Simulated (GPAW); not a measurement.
Crystal: TiTe.

```
Ti Te
1.0
     0.00000    3.05007    3.05007
     3.05007    0.00000    3.05007
     3.05007    3.05007    0.00000
Ti Te
1 1
Direct
  0.50000 0.50000 0.50000
  0.00000 0.00000 0.00000
```

The cell comes from a database or a generator and needn't be the stable form of this composition.

Program: GPAW 26.7.0. Alike in all runs: task single point; cell as given.

Task: Order these runs on this cell by their pressure, lowest first.
A. level LDA; potentials or basis the program's PAW data sets (release 1.2.1) made for this functional, pw; spin off; k mesh 6 × 6 × 6; cutoff (eV) 450; smearing fermi-dirac 0.05 eV; maxiter 120; convergence default
B. level r2SCAN+U; potentials or basis GPAW PAW data sets (gpaw-data 1.2.1), pw; spin collinear, ferromagnetic start; U Ti d U = 3 eV; k mesh 5 × 5 × 5; cutoff (eV) 600; smearing gaussian 0.05 eV; maxiter 150
C. level PBE+U; potentials or basis JTH PAW 2.0, PBE, pw; spin off; U Ti d U = 6 eV; k mesh 6 × 6 × 6; cutoff (eV) 450; smearing fermi-dirac 0.05 eV; maxiter 120; convergence default; data set Te jth, Ti jth
D. level LDA+U; potentials or basis the program's PAW data sets (release 1.2.1) made for this functional, pw; spin collinear, zero start; U Ti d U = 7 eV; k mesh 5 × 5 × 5; cutoff (eV) 600; smearing gaussian 0.05 eV; maxiter 150

Result: A (-14.9 GPa), D (-12.9 GPa), C (-8.0 GPa), B (-4.4 GPa).

Caveats: the U is typed as a test and isn't derived for this compound (some runs); the cutoff is short for stress and forces, so pressures can be off by a GPa or more (some runs); the PAW data sets were made with another functional, which shifts forces and pressure a little (some runs); the program truncates these outside data sets (some runs); U without spin polarisation on a metal has little footing (some runs).

Not every run made on this cell is shown here.

Wall time of the runs with 2 atoms in the input: PBE+U single point, 8.4 s; LDA single point, 10 s; LDA+U single point, 15 s; r2SCAN+U single point, 60 s. They ran on one thread of various Arm Neoverse and Intel Xeon processors. Each time covers all that its run computed. The hosts were shared with other jobs.
